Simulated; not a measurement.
**Two states of LaTiO₃**

```
CELL_PARAMETERS angstrom
3.99698 0.01034 -0.04846
0.01034 3.83274 0.05033
-0.04846 0.05033 3.94456
ATOMIC_POSITIONS crystal
O 0.52566 0.50826 0.97618
O 0.99116 0.49317 0.51423
O 0.48801 0.00026 0.49508
Ti 0.50112 0.52114 0.49638
La 0.01420 0.01192 0.00156
```

Single point with r2SCAN, with U_eff = 4.0 eV on Ti d (all-electron-ortho-atomic projectors). Cutoff 500 eV, PAW datasets, 5×5×5 (shifted by 0, 0.5, 0.5 steps) k mesh, fermi-dirac filling (width 0.1 eV).

State A: no moments (no spin polarisation). State B: Ti4 up (collinear spin).

**Question.** Which state is lower, and how do they differ?

**Answer.** State B is lower by 122.8 meV an atom at zero smearing; in free energy at this smearing B lies -116.3 meV an atom from A.

```tsv
state	free energy (meV/atom)	largest moment in a small sphere (μB)	net moment (μB/cell)	gap on mesh (eV)	pressure (GPa)	largest force (eV/Å)
A	116.3	0.00	0.00	metal	5.6	1.97
B	0.0	0.61	0.99	0.25	11.9	2.26
```

Origin: a strained cell with displaced atoms, so it need not be a known compound. Caveats: an odd or shifted mesh can miss the band edges, so this level's true gap may be smaller; atoms or cell far from equilibrium; the gap is not wide against the smearing; odd electron count without spin polarisation, so a magnetic state may lie lower; the k mesh is coarse if the cell is a metal.

Run times: of two timed runs behind this (inputs of 5 atoms), the shorter took 20 s of wall time and the longer 66 s, on one thread (processor not recorded). The program was a development build.
